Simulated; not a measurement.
Input and output of a single-point calculation on MgCdS₂ as one 4-atom ordering (P3m1) on the wurtzite lattice (HSE06). The cell was relaxed with r2SCAN and then strained (biaxial +2.48 % in x and y, z held), with the atoms relaxed again with r2SCAN; k points keep the names of the unstrained zone.

input.yaml:
```yaml
crystal:
  lattice:
    - [4.1948724533, 0.0, 0.0]
    - [-2.0974362266, 3.6328661102, 0.0]
    - [0.0, 0.0, 6.6261137094]
  atoms:
    - { symbol: Mg, position: [0.3333333333, 0.6666666667, -0.0058878478] }
    - { symbol: Cd, position: [0.6666666667, 0.3333333333, 0.4984949364] }
    - { symbol: S, position: [0.3333333333, 0.6666666667, 0.3693469776] }
    - { symbol: S, position: [0.6666666667, 0.3333333333, 0.8880459338] }
kpoints:
  mp_grid: { grid: [6, 6, 4] }
  band_path:
    path:
      - [0.0, 0.0, 0.0]
      - [0.5, 0.0, 0.0]
      - [0.3333333333, 0.3333333333, 0.0]
      - [0.0, 0.0, 0.5]
      - [0.5, 0.0, 0.5]
      - [0.3333333333, 0.3333333333, 0.5]
    npoints: 1
hamiltonian:
  xc: hse06
scf:
  occupations: { method: fixed }
  n_extra_bands: 5
output:
  forces: true
  stress: true
  eigenvalues: true
  write_density: true
  write_potential: true
  elf: true
  volumetric_format: npy
```

Run as `dft run input.yaml --threads 4 --pin off --max-ram 3686MiB --backend cpu --events-out ev --progress --plain --runs-dir out`.

Question: What does the program print?

Answer: The output, standing remarks left out:
```
Pseudopotential: Mg, paw, valence charge 10, recommended cutoff 420 eV (normal)
Pseudopotential: Cd, paw, valence charge 20, recommended cutoff 420 eV (normal)
Pseudopotential: S, paw, valence charge 6, recommended cutoff 420 eV (normal)
Functional definition: HSE06
Crystal: 4 atoms, lattice volume = 100.978 Å³
Basis set: ecut = 420 eV, 1925 PW (Γ)
Bands: 26, of which v1, the nominal top of the filled ones, is band 21 counted from 1 (20 counted from 0)
Symmetry: 6 space group operations
Space group: P3m1 (ITA 156)
k-points: 24 of 144 (time reversal used)
Exchange kernel: α = 0.2500, screened, ω = 0.2079 Å⁻¹, Wigner–Seitz truncation, v(0) = 1046.8483 eV·Å³, q-mesh 6×6×4
hybrid outer 1: dexx = +1.104e-2 eV, tail = 5.08e-5 eV
hybrid outer 2: dexx = +3.287e-7 eV, tail = 3.53e-8 eV, Δε = 2.63e-3 eV, ΔF = 3.48e-3 eV/Å
hybrid SCF converged: 2 outer / 11 inner (+3 warm-up)
Free energy (F): -11991.878264 eV
Fermi energy:    3.905672 eV
--- Forces (eV/Å), atoms counted from 1 ---
  atom   1  Mg      0.00000      0.00000      0.01552
  atom   2  Cd      0.00000      0.00000    -0.00754
  atom   3  S       0.00000      0.00000      0.00514
  atom   4  S       0.00000      0.00000    -0.01290
--- Stress (GPa, compression-positive) ---
       -2.928676       0.000000       0.000000
        0.000000      -2.928676       0.000000
        0.000000       0.000000      -1.747083
  P = ⅓ Tr σ = -2.5348 GPa (-25.348 kbar)
```
The trailing digits, and the zero of the energies, depend on the potentials and thresholds.

bands.tsv, columns around the gap (it counts bands from 0):
```tsv
# k_distance	band_16	band_17	band_18	band_19	band_20	band_21	band_22	band_23	band_24
# fermi_ev = 3.905672
# [0, 0, 0] at k_distance = 0.000000
# [0.5, 0, 0] at k_distance = 0.864770
# [0.3333333333, 0.3333333333, 0] at k_distance = 1.364045
# [0, 0, 0.5] at k_distance = 2.469438
# [0.5, 0, 0.5] at k_distance = 3.334208
# [0.3333333333, 0.3333333333, 0.5] at k_distance = 3.833483
# levels_relative_to = fermi_ev
0.000	-0.986	-0.986	-0.085	0.000	0.000	2.891	4.642	7.924	7.924
0.865	-2.937	-2.338	-1.694	-1.187	-0.656	5.041	5.545	6.299	8.224
1.364	-2.834	-2.727	-1.703	-1.647	-1.497	5.732	6.482	7.530	7.850
2.469	-1.779	-0.875	-0.875	-0.125	-0.125	4.232	5.010	7.437	7.985
3.334	-3.434	-1.365	-1.300	-1.056	-0.853	4.701	5.280	6.405	7.191
3.833	-3.151	-2.346	-2.126	-0.993	-0.687	5.608	6.416	6.919	7.515
```
In order the rows are Γ, M, K, A, L, H.

Planar averages along the third cell vector, from rho_z.tsv and v_z.tsv (valence density with its augmentation; electrostatic potential energy of an electron, of which only differences have a meaning):
```
z (Å)  ρ (e/Å³)  v_es (eV)
 0.00     1.006      -1.31
 0.15     0.772       0.31
 0.44     0.199       4.11
 0.59     0.091       5.74
 0.88     0.053       7.72
 1.03     0.055       8.33
 1.33     0.082       8.87
 1.47     0.108       8.69
 1.62     0.143       8.02
 1.91     0.226       5.10
 2.06     0.261       3.56
 2.36     0.323       1.20
 2.50     0.390       0.08
 2.65     0.522      -0.83
 2.94     1.031      -1.03
 3.09     1.312      -0.26
 3.39     1.412       1.47
 3.53     1.158       2.26
 3.83     0.488       4.08
 3.98     0.264       5.17
 4.12     0.144       6.36
 4.42     0.071       8.26
 4.56     0.069       8.68
 4.86     0.098       8.64
 5.01     0.127       8.06
 5.15     0.166       6.89
 5.45     0.241       3.56
 5.60     0.265       2.22
 5.89     0.301       0.27
 6.04     0.359      -0.82
 6.33     0.764      -2.64
 6.48     0.989      -2.42
```

HSE06 gives a direct gap of 2.89 eV at Γ. Edges are sought over the mesh and the listed points. The mean pressure at these positions is -2.5 GPa, compression counted positive. (The program warns that its thresholds are loose for a hybrid's stress.)

All values are calculated for a non-magnetic cell, which may be hypothetical.

Spin-orbit coupling is left out.

The meshes of the hybrids are coarse, so their gaps aren't converged to the digits shown.

The HSE06 single point behind this (4 atoms in its input) took 72 s on 4 threads (processor not recorded). The program was a development build.
